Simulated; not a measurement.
**Na$_{2}$Se: from a first guess to the relaxed fluorite type**

First guess:

```xyz
3
Lattice="0.0000 3.1766 3.1766 3.1766 0.0000 3.1766 3.1766 3.1766 0.0000" Properties=species:S:1:pos:R:3 pbc="T T T"
Se    0.0000    0.0000    0.0000
Na    1.5883    1.5883    1.5883
Na    4.7649    4.7649    4.7649
```

All numbers below come from DFT, PBE, PAW with the program's default frozen-core files, scalar-relativistic.

Cell and atoms relax within the symmetry of the start on a 11×11×11 k mesh with 0.05 eV Fermi–Dirac smearing.

The start is built from a prototype, known or not as a phase of this compound; the cutoff is 420 eV.

(1) What is the pressure of the first guess?

(2) What does it relax to?

(3) How much energy does the relaxation release?

## Answers

(1) 8.73 GPa.

(2) a = 6.848 Å, b = 6.848 Å, c = 6.848 Å, α = 90.00°, β = 90.00°, γ = 90.00° (conventional cell), 26.77 Å³ per atom:
```
CELL_PARAMETERS angstrom
0.00000 3.42421 3.42421
3.42421 0.00000 3.42421
3.42421 3.42421 0.00000
ATOMIC_POSITIONS crystal
Se 0.00000 0.00000 0.00000
Na 0.25000 0.25000 0.25000
Na 0.75000 0.75000 0.75000
```

(3) 121 meV/atom.

Timing: the run behind this (3 atoms in its input) took 22 s (wall time) on one thread (processor not recorded). The program was a development build.
